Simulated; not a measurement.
Method: DFT PBE, scalar-relativistic, plane waves, PAW. Cutoff 420 eV, Γ-centred meshes of about 0.25 Å⁻¹ or finer for metals and 0.3 Å⁻¹ for insulators (2π included), Gaussian smearing. Collinear spin where magnetic atoms keep a moment.

All energies are static (0 K, no zero-point motion).

Two relaxed structures of Yb3NbN4:

A. (ferromagnetic moments up to 0.5 μB)

```cif
data_structure
_symmetry_space_group_name_H-M 'P-3m1'
_symmetry_Int_Tables_number 164
_cell_length_a 3.3526
_cell_length_b 3.3526
_cell_length_c 11.9049
_cell_angle_alpha 90.000
_cell_angle_beta 90.000
_cell_angle_gamma 120.000
_cell_volume 115.88
loop_
_atom_site_label
_atom_site_type_symbol
_atom_site_symmetry_multiplicity
_atom_site_Wyckoff_symbol
_atom_site_fract_x
_atom_site_fract_y
_atom_site_fract_z
_atom_site_occupancy
Yb1 Yb 2 d 0.33333 0.66667 0.77244 1
Yb2 Yb 1 a 0.00000 0.00000 0.00000 1
Nb1 Nb 1 b 0.00000 0.00000 0.50000 1
N1 N 2 d 0.33333 0.66667 0.12544 1
N2 N 2 d 0.33333 0.66667 0.58330 1
```

B. (no moments)

```cif
data_structure
_symmetry_space_group_name_H-M 'Pm-3m'
_symmetry_Int_Tables_number 221
_cell_length_a 4.6637
_cell_length_b 4.6637
_cell_length_c 4.6637
_cell_angle_alpha 90.000
_cell_angle_beta 90.000
_cell_angle_gamma 90.000
_cell_volume 101.43
loop_
_atom_site_label
_atom_site_type_symbol
_atom_site_symmetry_multiplicity
_atom_site_Wyckoff_symbol
_atom_site_fract_x
_atom_site_fract_y
_atom_site_fract_z
_atom_site_occupancy
Yb1 Yb 3 d 0.00000 0.50000 0.00000 1
Nb1 Nb 1 b 0.50000 0.50000 0.50000 1
N1 N 3 c 0.50000 0.00000 0.50000 1
N2 N 1 a 0.00000 0.00000 0.00000 1
```

Question: Which form is favoured at zero pressure, and by what margin per atom?

Answer: B is lower, by 217 meV/atom. A has space group P-3m1 (No. 164), 14.5 Å³/atom and no gap on its mesh; B has Yb and Nb ordered on rock salt sites, space group Pm-3m (No. 221), 12.7 Å³/atom and no gap. Counting N atoms around Nb and Yb (those within 1.25 times the shortest such distance or 1.15 times the sum of covalent radii; a slash parts the counts of unlike sites), A has Yb 4/6, Nb 6 and B has Yb 6, Nb 6. Their magnetic states differ too. The denser one is the lower, and pressure would at first widen the difference. In A, around Yb on a site of symmetry 3m lie 4 N at 2.25–2.29 Å, 9 Yb at 3.33–3.35 Å and 3 Nb at 3.78 Å; Nb is surrounded by 6 N at 2.17 Å, 6 Nb at 3.35 Å and 6 Yb at 3.78 Å; N on its first site is surrounded by 3 Yb at 2.29 Å and 3 Yb at 2.44 Å; 2 more sites not described. In B, around Yb lie 6 N at 2.33 Å, 4 Nb at 3.30 Å and 8 Yb at 3.30 Å; around Nb lie 6 N at 2.33 Å and 12 Yb at 3.30 Å; around N on a site of symmetry 4/mmm lie 2 Nb at 2.33 Å and 4 Yb at 2.33 Å; 1 more site not described. Both come from trial cells of a structure search.

The 4f shell of Yb is treated without a Hubbard U. Another magnetic order may lie lower. Trial moments fell under 0.15 μB along the way in Pm-3m; another start might hold them. Cells relaxed within their symmetry can be saddle points.

Run times: 3 of the runs behind this (PBE cell relaxation; inputs of 8 atoms) needed 2.4 to 11 min of wall time each, on one thread of AMD EPYC 7R43 (Zen 3). Launch command: `dft run input.yaml --threads 1 --pin off --max-ram 2560MiB --backend cpu --events-out ev --progress --plain --runs-dir out`. The hosts were shared, so the times are rough. The program was a development build.
